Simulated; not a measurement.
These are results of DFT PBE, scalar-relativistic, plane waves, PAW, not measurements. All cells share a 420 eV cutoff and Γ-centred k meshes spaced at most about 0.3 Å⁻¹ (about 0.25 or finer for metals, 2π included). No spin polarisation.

Each guess is relaxed in cell and atoms at zero pressure, on a coarse mesh first where it starts far from rest and then on a converged one. The steps can't lower the symmetry of the start, but it can rise. Energies are static (0 K, no zero-point motion).

Two unrelaxed guesses for LiHf2O2:

A.

```xyz
5
Lattice="3.0650 0.0000 0.0000 0.0000 3.0650 0.0000 0.0000 0.0000 7.7777" Properties=species:S:1:pos:R:3 pbc="T T T"
Li    0.0000    0.0000    0.0000
Hf    0.0000    0.0000    5.8865
Hf    0.0000    0.0000    1.8911
O     0.0000    1.5325    0.0000
O     1.5325    0.0000    0.0000
```

B.

```xyz
5
Lattice="3.6890 0.0000 0.0000 -1.8445 3.1948 0.0000 0.0000 0.0000 6.1476" Properties=species:S:1:pos:R:3 pbc="T T T"
Li    0.0000    0.0000    0.0000
Hf    0.0000    0.0000    1.9512
Hf    0.0000    0.0000    4.1964
O     0.0000    2.1299    3.0738
O     1.8445    1.0649    3.0738
```

Question: Where do they end, and which end is lower?

Answer: B ends lower, by 0.84 eV/atom. A: P4/mmm at 14.6 Å³/atom → P4/mmm at 16.0 Å³/atom; B: P6/mmm at 14.5 Å³/atom → P6/mmm at 18.6 Å³/atom. Counting O atoms around Hf and Li (those within 1.25 times the shortest such distance or 1.15 times the sum of covalent radii; the shortest distance is added where it is long for a bond), the end of A has Li 4, Hf 4 and the end of B has Li 12 from 4.7 Å, Hf 6. End of A. Conventional cell: a = 3.409 Å, c = 6.881 Å. Li has 4 O at 1.70 Å and 2 Hf at 2.02 Å; Hf has 1 Li at 2.02 Å, 4 O at 2.64 Å and 1 Hf at 2.85 Å; around O lie 2 Li at 1.70 Å, 4 O at 2.41 Å and 4 Hf at 2.64 Å. End of B. Conventional cell: a = 3.580 Å, c = 8.365 Å. Li is surrounded by 2 Hf at 2.95 Å and 6 Li at 3.58 Å; Hf has 6 O at 2.41 Å, 1 Hf at 2.46 Å and 1 Li at 2.95 Å; around O lie 3 O at 2.07 Å and 6 Hf at 2.41 Å.

Ends held by symmetry can be saddle points. Neither end is the lowest form computed: that has space group I4/mmm (No. 139) and lies 1.26 eV/atom below the better end. These runs have no spin–orbit coupling, which can matter for Hf. In P6/mmm, P4/mmm an odd number of electrons in the primitive cell allows no gap without spin; a larger cell or a magnetic state could open one. A magnetic state wasn't ruled out in cells without spin, among them P6/mmm, P4/mmm. Some structure types and database cells were kept out of the candidates from the start, so a known form may be missing.
